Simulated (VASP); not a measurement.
# Fe: relaxation of the cell

Fe, Im-3m (no. 229), 1 atom in the cell. R2SCAN; PAW potentials Fe_sv_GW (PBE set).

What the run is for: choice of potentials; Relaxation passes: 2.

## Input

INCAR.step1:
```
SYSTEM = Fe
METAGGA = R2SCAN
ISPIN = 2
MAGMOM = 3
LORBIT = 11
ISMEAR = 1
SIGMA = 0.1
LWAVE = .False.
LCHARG = .False.
NSW = 60
PREC = Accurate
LASPH = .True.
LREAL = .False.
ALGO = Normal
EDIFF = 1E-7
NELM = 200
GGA_COMPAT = .False.
IBRION = 2
ISIF = 3
EDIFFG = -0.005
NELMIN = 4
ENCUT = 650
LMAXMIX = 4
LMIXTAU = .True.
KPAR = 8
```

INCAR.step3, as INCAR.step1 but for:
```
- NSW = 60
- IBRION = 2
- ISIF = 3
- EDIFFG = -0.005
- NELMIN = 4
+ ISIF = 2
```

KPOINTS:
```
k-points
0
Gamma
  16 16 16
```

POSCAR.step1:
```
Fe
1.0
   -1.4430000000      1.4430000000      1.4430000000
    1.4430000000     -1.4430000000      1.4430000000
    1.4430000000      1.4430000000     -1.4430000000
Fe
1
Direct
    0.0000000000      0.0000000000      0.0000000000
```

Commands (each step's output is kept before the next begins):
```
cat potpaw_PBE.64/Fe_sv_GW/POTCAR > POTCAR
cp INCAR.step1 INCAR
cp POSCAR.step1 POSCAR
mpirun -np 8 vasp_std > vasp.out
cp CONTCAR POSCAR
mpirun -np 8 vasp_std > vasp.out
cp CONTCAR POSCAR
cp INCAR.step3 INCAR
mpirun -np 8 vasp_std > vasp.out
```

## Result

- Volume (A^3): 11.429
- Pressure left (GPa): 0.03
- Ionic steps: 7
- SCF steps in all: 122

Ionic steps (each pass sets up its plane waves anew for its first cell):

| Pass | Step | Energy (eV) | Volume (A^3/atom) | Pressure (GPa) | SCF steps |
|---|---|---|---|---|---|
| 1 | 1 | -15.67867 | 12.0187 | -8.10 | 19 |
| 1 | 2 | -15.67807 | 10.9924 | 10.59 | 16 |
| 1 | 3 | -15.69329 | 11.4830 | -0.30 | 14 |
| 1 | 4 | -15.69331 | 11.4689 | -0.05 | 11 |
| 2 | 5 | -15.68098 | 11.4689 | -0.77 | 19 |
| 2 | 6 | -15.68090 | 11.3781 | 1.15 | 13 |
| 2 | 7 | -15.68107 | 11.4290 | 0.06 | 13 |

The volume after each pass is 11.4689, 11.4290 A^3/atom.

VASP 6.6.1 took 666 s on 8 cores (AMD EPYC 7R43 (Zen 3)), a shared host.
